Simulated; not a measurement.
Input

```yaml
crystal:
  lattice:
    - [0.0, 2.8498512196, 2.8498512196]
    - [2.8498512196, 0.0, 2.8498512196]
    - [2.8498512196, 2.8498512196, 0.0]
  atoms:
    - { symbol: Ti, position: [0.125, 0.125, 0.125] }
    - { symbol: Ti, position: [0.875, 0.875, 0.875] }
hamiltonian:
  xc: pbe
  pseudopotentials:
    kind: paw
    paw:
      Ti: "pseudopotentials/Ti.paw"
basis:
  ecutwfc: 420
  fft_grid_basis: typed
kpoints:
  mp_grid: { grid: [5, 5, 5], shift: [0, 0, 0] }
magnetization:
  spin_polarized: false
scf:
  occupations: { method: fermi_dirac, width: 0.1 }
output:
  write_density: true
  write_potential: true
  elf: true
  volumetric_format: npy
```

and its output:

```
Engine: dft, x86_64-unknown-linux-gnu
Pseudopotentials: kind: paw
Pseudopotential: Ti, paw, valence charge 12, recommended cutoff 420 eV (normal) 
Functional definition: PBE
  parameter kappa = 0.804
  parameter beta = 0.06672455060314922
  exchange = pbe_x(kappa = kappa, mu = beta*pi^2/3)
  correlation = pbe_c(beta = beta)
Crystal: 2 atoms, lattice volume = 46.291 Å³
Basis set: ecut = 420 eV, 893 PW (Γ)
Bands: 16, of which v1, the nominal top of the filled ones, is band 12 counted from 1 (11 counted from 0)
Symmetry: 48 space group operations
Space group: Fd-3m (ITA 227), of the structure as read, at distance tolerance 3.6e-5 Å
k-points: 10 of 125
Non-local potential: Ti, projectors of the file, l = 0: 3, l = 1: 2, l = 2: 3, l = 3: 1
PAW form: soft (Blöchl's): semilocal exchange-correlation on the pseudo side does not see the compensation charge
PAW one-centre angular grid: Ti, 590 points (default); XC on 64 Gauss nodes
Initial density: superposition of atomic densities (neutral atoms: chi_scale 0, normalization atom), corrected by the library's trained network
Initial wavefunctions: pseudopotential atomic-orbital guess
Functional: x = pbe(κ = 0.804, μ = 0.2195149727645171), c = pbe(β = 0.06672455060314922)
SCF iter   1: F=—  HF=-4994.732024 eV  |F-HF|=—  |Δ(HF+E_count)|=         —  Δρ=6.15e-3  dr2=9.75e-3  ethr=1.77e-3  ⟨swp⟩=4.2  Hψ=666  notcnv=0
SCF iter   2: F=—  HF=-4994.733128 eV  |F-HF|=—  |Δ(HF+E_count)|=   1.10e-3  Δρ=3.52e-3  dr2=3.39e-3  ethr=4.06e-5  ⟨swp⟩=1.2  Hψ=243  notcnv=0
SCF iter   3: F=—  HF=-4994.733927 eV  |F-HF|=—  |Δ(HF+E_count)|=   7.98e-4  Δρ=5.46e-4  dr2=1.46e-4  ethr=1.41e-5  ⟨swp⟩=2.0  Hψ=200  notcnv=0
SCF iter   4: F=—  HF=-4994.733921 eV  |F-HF|=—  |Δ(HF+E_count)|=   5.71e-6  Δρ=1.33e-4  dr2=6.27e-6  ethr=6.09e-7  ⟨swp⟩=2.9  Hψ=280  notcnv=0
SCF iter   5: F=—  HF=-4994.733927 eV  |F-HF|=—  |Δ(HF+E_count)|=   6.26e-6  Δρ=4.63e-5  dr2=1.28e-6  ethr=2.61e-8  ⟨swp⟩=2.2  Hψ=218  notcnv=0
SCF iter   6: F=-4994.733927 eV  HF=-4994.733927 eV  |F-HF|=7.96e-9  |Δ(HF+E_count)|=   1.44e-8  Δρ=1.28e-5  dr2=4.45e-8  ethr=4.17e-10  ⟨swp⟩=1.0  Hψ=492  notcnv=0
SCF 1 converged in 6 iterations: F = -4994.733927 eV  dr2 = 4.45e-8
SCF converged after 6 iterations
Free energy (F): -4994.733927 eV
Harris-Foulkes:  -4994.733927 eV  (|F-HF|=7.96e-9)
Internal energy: -4994.512660 eV  (E = F + TS)
E sigma→0 (E₀):  -4994.623293 eV
Entropy (-TS):   -0.221268 eV (-110.634 meV/atom)
Fermi energy:    9.063980 eV
--- Per-component energies (eV) ---
  E_band       = -410.507650
  E_kinetic    = 548.622610
  E_local      = -2238.097466  (includes V_loc(G=0)·N_el)
  E_nonlocal   = 24.931633
  E_hartree    = 921.934254
  E_xc         = -192.332671
  E_vxc        = -240.431237  (∫ρ·V_xc dr)
  E_paw        = -2099.856788  (= ΣΔE_a)
  E_vpaw       = -349.408023  (= ΣTr[D̂ρ^β])
  E_aug_tail   = 0.000253  (compensation charges beyond the density's cutoff)
  E_ewald      = -1959.714484
  E_smearing   = -0.221268  (= −TS)
  E_closure    = -0.000000  (closes the sum)
  Σ components = -4994.733927   (vs F -4994.733927, Δ=0.00e0)
--- Band table (eV; the first three rows and the last of 10) ---
  k-point 0: bands = ["-47.6127", "-47.1280", "-24.0805", "-24.0805", "-24.0805", "-23.3704", "-23.3704", "-23.3704", "4.3200", "8.4812", "8.4812", "8.9255", "8.9255", "8.9255", "10.7383", "10.7383"]
  k-point 1: bands = ["-47.5795", "-47.1624", "-24.1127", "-24.1127", "-24.0823", "-23.3741", "-23.3374", "-23.3374", "4.9443", "8.2966", "8.2966", "8.9681", "9.2705", "9.2705", "10.0422", "10.7535"]
  k-point 2: bands = ["-47.5092", "-47.2345", "-24.1597", "-24.1597", "-24.0880", "-23.3769", "-23.2892", "-23.2892", "6.5273", "8.4074", "8.4074", "8.4342", "9.0893", "9.0893", "9.3473", "11.3274"]
  k-point 9: bands = ["-47.4330", "-47.3119", "-24.2630", "-24.2296", "-23.8479", "-23.6113", "-23.2211", "-23.1931", "7.2342", "7.5344", "8.6122", "9.0845", "9.3968", "9.5703", "9.8801", "10.6997"]
```

Command:

```sh
dft run input.yaml --threads 4 --pin off --max-ram 8192MiB --backend cpu --events-out ev --progress --plain --runs-dir out
```

On 4 threads of AMD EPYC 7B13 (Zen 3) (shared host) this took about 0.64 s of wall time and 1.4 s of CPU time, with 0.34 GiB at the peak.
